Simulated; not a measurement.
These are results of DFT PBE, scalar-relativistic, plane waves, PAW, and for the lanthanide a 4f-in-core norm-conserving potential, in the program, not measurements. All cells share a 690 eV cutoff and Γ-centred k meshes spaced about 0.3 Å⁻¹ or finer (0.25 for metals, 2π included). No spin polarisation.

All energies are static (0 K, no zero-point motion).

Two forms of TmSn4Br were relaxed alike.

A.

```
Tm Sn Br
1.0
     6.11068    0.00000    0.00000
    -3.05534    5.29201    0.00000
     0.00000    0.00000    5.36374
Tm Sn Br
1 4 1
Cartesian
  0.0000 0.0000 0.0000
  0.0000 3.5280 0.0000
  1.5455 4.4203 2.6819
  -1.5455 4.4203 2.6819
  0.0000 1.7434 2.6819
  3.0553 1.7640 0.0000
```

B.

```
Tm Sn Br
1.0
     5.73699    0.00000    0.00000
    -2.86849    4.96838    0.00000
     0.00000    0.00000    6.02284
Tm Sn Br
1 4 1
Direct
  0.00000 0.00000 0.00000
  0.33333 0.66667 0.00000
  0.66667 0.33333 0.00000
  0.33333 0.66667 0.50000
  0.66667 0.33333 0.50000
  0.00000 0.00000 0.50000
```

**Question.** Which is lower in energy, and by how much?

**Answer.** A is lower, by 84 meV/atom. A has space group P-6m2 (No. 187), 28.9 Å³/atom and no gap on its mesh; B has space group P6/mmm (No. 191), 28.6 Å³/atom and no gap. The shortest distance is 3.02 Å (Sn–Sn) in A and 3.01 Å (Tm–Br and Sn–Sn) in B. In A, Tm has 6 Sn at 3.20 Å, 3 Sn at 3.53 Å and 3 Br at 3.53 Å; Sn on a site of symmetry -6m2 is surrounded by 6 Sn at 3.22 Å, 3 Br at 3.53 Å and 3 Tm at 3.53 Å; Br is surrounded by 3 Sn at 3.53 Å and 3 Tm at 3.53 Å; 1 more site not described. In B, Tm is surrounded by 2 Br at 3.01 Å and 6 Sn at 3.31 Å; around Sn on its first site lie 2 Sn at 3.01 Å, 3 Sn at 3.31 Å and 3 Tm at 3.31 Å; Br is surrounded by 2 Tm at 3.01 Å and 6 Sn at 3.31 Å; 1 more site not described. Both come from trial cells of a structure search.

Cells relaxed within their symmetry can be saddle points.

The lanthanide is trivalent by construction, without f bands, f moments or other valences.

Time and hardware: of two of the runs behind this (PBE cell relaxation; inputs of 6 atoms), the shorter took 48 s of wall time and the longer 88 s, on one thread of AMD EPYC 9R45 (Zen 5). Launch command: `dft run input.yaml --threads 1 --pin off --max-ram 2816MiB --backend cpu --events-out ev --progress --plain --runs-dir out`. The hosts were shared with other jobs. The program was a development build.
